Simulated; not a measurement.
## Structure search for NaTbBr4

Method: DFT PBE, scalar-relativistic, plane waves, PAW, and for the lanthanide a 4f-in-core norm-conserving potential. Settings: cutoff 690 eV, Γ-centred meshes spaced at most about 0.3 Å⁻¹, and about 0.25 Å⁻¹ or finer for metals (2π included), Gaussian smearing. No spin polarisation.

Formation energies are uncorrected and refer to the elements' standard structures at the same level. The references include crystalline Br.

Temperature and zero-point effects are left out. Only the structures computed here compete, so a lower one can exist. Kohn–Sham gaps at this level usually fall short of measured ones. The zero gap of F-43m may come from the functional, which often closes small gaps. The reference form of Br is held partly by dispersion forces, which this level lacks.

Invented guesses were relaxed alike, and ends that match in structure were merged. ΔE counts from the first row. Coordination counts Br atoms around Na and Tb (those within 1.25 times the shortest such distance or 1.15 times the sum of covalent radii, 1.27 where that leaves under three; the shortest distance is added where it exceeds 1.18 times the sum of covalent radii). The ends were matched against large subsets of the Crystallography Open Database and the Materials Project, so a missing match doesn't prove that a structure is unreported.

| # | reached from | type and space group | atoms | Å³/atom | coordination | ΔE (meV/atom) | gap on mesh (eV) | in databases |
| --- | --- | --- | --- | --- | --- | --- | --- | --- |
| 1 | a relaxed cell, shaken at random and relaxed again | C2 (No. 5) | 6 | 35.3 | Na 6, Tb 6 | 0 | 3.65 | no match |
| 2 | CePrO4 type (P4/mmm) | P4/mmm (No. 123) | 6 | 30.2 | Na 8, Tb 8 | 59 | 2.39 | no match |
| 3 | random cell | P4/mmm (No. 123) | 6 | 34.6 | Na 4, Tb 8 | 182 | 1.19 | no match |
| 4 | NdInNi4 type (F-43m) | F-43m (No. 216) | 6 | 30.9 | Na 12 from 3.8 Å, Tb 12 from 3.8 Å | 1533 | 0.00 | no match |

The lowest: Space group C2 (No. 5), monoclinic, a = 8.280 Å, b = 6.889 Å, c = 8.223 Å, β = 115.6°. Na has 4 Br at 2.96–3.00 Å and 2 Br at 3.20 Å; Tb has 6 Br at 2.77–2.89 Å; around Br on its first site lie 2 Tb at 2.88–2.89 Å and 1 Na at 3.20 Å; Br on its second site is surrounded by 1 Tb at 2.77 Å and 2 Na at 2.96–3.00 Å. Its energy over the elements is −1.728 eV/atom. A negative formation energy is needed for stability but isn't enough: competing phases decide. An observed structure of this formula, if there is one, may be missing.

```cif
data_structure
_symmetry_space_group_name_H-M 'P 1'
_symmetry_Int_Tables_number 1
_cell_length_a 5.3853
_cell_length_b 5.3853
_cell_length_c 8.2231
_cell_angle_alpha 109.365
_cell_angle_beta 109.365
_cell_angle_gamma 79.520
_cell_volume 211.57
loop_
_atom_site_label
_atom_site_type_symbol
_atom_site_fract_x
_atom_site_fract_y
_atom_site_fract_z
_atom_site_occupancy
Na1 Na 0.91578 0.08422 0.50000 1
Tb1 Tb 0.59862 0.40138 0.00000 1
Br1 Br 0.02956 0.49037 0.89710 1
Br2 Br 0.50963 0.97044 0.10290 1
Br3 Br 0.94920 0.49566 0.34455 1
Br4 Br 0.50434 0.05080 0.65545 1
```

The second: Space group P4/mmm (No. 123), tetragonal, a = 4.981 Å, c = 7.301 Å. Na has 8 Br at 3.16 Å; Tb is surrounded by 8 Br at 3.02 Å; Br has 2 Tb at 3.02 Å, 2 Na at 3.16 Å, 5 Br at 3.42–3.52 Å and 1 Br at 3.89 Å. Counting Br atoms around Na and Tb, the first has Na 6, Tb 6 and the second has Na 8, Tb 8. Shaken at random and relaxed again, row 2 falls into row 1, 59 meV/atom lower, so it is a saddle point or a shallow minimum. Cells without such a test can be saddle points. Some types were kept out of the candidates beforehand, so the set may lack a known form.

The lanthanide is trivalent by construction, without f bands, f moments or other valences. The reference runs of the other elements, and any phases without the lanthanide, used 420 eV, which shifts energies against them by under 10 meV/atom. The lanthanide's reference is the lowest of its hcp, dhcp and fcc cells.
